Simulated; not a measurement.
All numbers below come from an electronic-structure code, DFT PBE, scalar-relativistic, plane waves, PAW. All cells share a 420 eV cutoff and Γ-centred k meshes spaced at most about 0.3 Å⁻¹ (about 0.25 or finer for metals, 2π included). Spin is collinear.

Each guess is relaxed in cell and atoms at zero pressure, on a coarse mesh first where it starts far from rest and then on a converged one. The steps can't lower the symmetry of the start, but it can rise. Energies are static (0 K, no zero-point motion).

Two unrelaxed guesses for ZrGa₂Te₃:

A.

```xyz
6
Lattice="6.4717 0.0000 0.0000 -3.2358 5.6046 0.0000 0.0000 0.0000 4.7126" Properties=species:S:1:pos:R:3 pbc="T T T"
Zr    0.0000    0.0000    0.0000
Ga    0.0000    3.7364    3.2848
Ga    3.2359    1.8682    1.4278
Te    3.2358    0.0000    2.3563
Te   -1.6179    2.8023    2.3563
Te    1.6179    2.8023    2.3563
```

B.

```xyz
6
Lattice="4.8055 0.0000 0.0000 -2.4028 4.1617 0.0000 0.0000 0.0000 8.3325" Properties=species:S:1:pos:R:3 pbc="T T T"
Zr    2.4028    1.3872    0.0000
Ga    0.0000    0.0000    7.0946
Ga    0.0000    0.0000    1.2379
Te    0.0000    2.7745    2.4497
Te    0.0000    2.7745    5.8828
Te    0.0000    2.7745    0.0000
```

Task: Which guess leads to the lower structure, and by how much?

Result: B ends lower, by 0.50 eV/atom. A: P-3m1 at 28.5 Å³/atom → P6/mmm at 28.4 Å³/atom; B: P-6m2 at 27.8 Å³/atom → P-6m2 at 32.8 Å³/atom. Counting Te atoms around Ga and Zr (those within 1.25 times the shortest such distance or 1.15 times the sum of covalent radii, 1.27 where that leaves under three; a plus sign parts nearer from farther groups; the shortest distance is added where it exceeds 1.18 times the sum of covalent radii), the end of A has Zr 12 from 4.0 Å, Ga 6 from 3.2 Å and the end of B has Zr 3, Ga 3+3. The end of B holds Te–Te pairs (shortest 2.88 Å); in the end of A the shortest Te–Te distance is 3.07 Å, near bonding range too. End of A. Conventional cell: a = 6.149 Å, c = 5.208 Å. Zr has 6 Ga at 3.55 Å and 12 Te at 4.03 Å; Ga is surrounded by 6 Te at 3.15 Å, 3 Zr at 3.55 Å and 3 Ga at 3.55 Å; Te has 4 Te at 3.07 Å, 4 Ga at 3.15 Å and 4 Zr at 4.03 Å. End of B. Conventional cell: a = 4.799 Å, c = 9.874 Å. Around Zr lie 3 Te at 2.77 Å and 6 Ga at 3.56 Å; Ga is surrounded by 3 Te at 3.04 Å, 3 Zr at 3.56 Å and 3 Te at 3.56 Å; Te on a site of symmetry 3m is surrounded by 1 Te at 2.88 Å, 3 Ga at 3.04 Å and 1 Te at 3.50 Å; 1 more site not described.

Ends held by symmetry can be saddle points. Neither end is the lowest form computed: that has space group P6/mmm (No. 191) and lies 0.37 eV/atom below the better end. Even the lowest of the cells shown lies +0.09 eV/atom against the elements. These runs have no spin–orbit coupling, which can matter for Te. Another magnetic order may lie lower. Some types were kept out of the candidates beforehand, so the set may lack a known form.
